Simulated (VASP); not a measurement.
Crystal: TlRu.

```
CELL_PARAMETERS angstrom
3.65845 0.00000 0.00000
-1.82923 3.16831 0.00000
0.00000 0.00000 3.71522
ATOMIC_POSITIONS crystal
Tl 0.00000 0.00000 0.50000
Ru 0.66667 0.33333 0.00000
```

The cell was built by a generator and needn't be a form met in nature.

| Property | Result |
| --- | --- |
| Program | VASP 6.6.1 |
| Task | relaxation of cell and atoms |
| Functional | PBE |
| Potentials or basis | VASP PAW PBE potentials, release 64 (Tl_d, Ru_pv) |
| Cutoff | 600 eV |
| k mesh | 8 × 8 × 7 |
| Occupations | methfessel-paxton, width 0.1 eV |
| Spin | no spin polarisation |

At the start: pressure -6.1 GPa; volume 21.53 Å³/atom.

Task: How do energy, volume and symmetry change on relaxing?

Result: Over 15 steps the energy falls by 225.0 meV/atom and the volume is 18.53 Å³/atom (-13.9 %); space group P-6m2 (No. 187, to 0.05 Å).

Step by step:
| step | energy change (eV) | largest force (eV/Å) | pressure (GPa) | volume (Å³) |
| --- | --- | --- | --- | --- |
| 1 | 0.0000 | 0.0000 | -6.10 | 43.06 |
| 2 | -0.0400 | 0.0000 | 7.31 | 38.14 |
| 3 | -0.0705 | 0.0000 | 1.15 | 39.97 |
| 4 | -0.1355 | 0.0000 | 1.01 | 39.47 |
| 5 | -0.3574 | 0.0000 | 1.69 | 37.63 |
| 6 | 0.1533 | 0.0000 | 22.21 | 32.75 |
| 7 | -0.4180 | 0.0000 | 2.85 | 36.79 |
| 8 | -0.4097 | 0.0000 | 6.35 | 35.40 |
| 9 | -0.4357 | 0.0000 | 4.18 | 36.12 |
| 10 | -0.3614 | 0.0000 | -7.49 | 39.29 |
| 11 | -0.4494 | 0.0000 | 0.19 | 36.99 |
| 12 | -0.4495 | 0.0000 | 0.35 | 36.95 |
| 13 | -0.4495 | 0.0000 | 0.41 | 36.93 |
| 14 | -0.4500 | 0.0000 | 0.00 | 37.10 |
| 15 | -0.4500 | 0.0000 | 0.06 | 37.06 |

Final structure:
```cif
data_structure
_symmetry_space_group_name_H-M 'P 1'
_symmetry_Int_Tables_number 1
_cell_length_a 3.1322
_cell_length_b 3.1322
_cell_length_c 4.3620
_cell_angle_alpha 90.000
_cell_angle_beta 90.000
_cell_angle_gamma 120.000
_cell_volume 37.06
loop_
_atom_site_label
_atom_site_type_symbol
_atom_site_fract_x
_atom_site_fract_y
_atom_site_fract_z
_atom_site_occupancy
Tl1 Tl 0.00000 0.00000 0.50000 1
Ru1 Ru 0.66667 0.33333 0.00000 1
```

The PBE cell relaxation behind this (2 atoms in its input) took 3.7 min of wall time on one MPI rank of AMD EPYC 7R13 (Zen 3). Command: `mpirun -np 1 vasp_std > vasp.out`. The host was shared with other jobs.
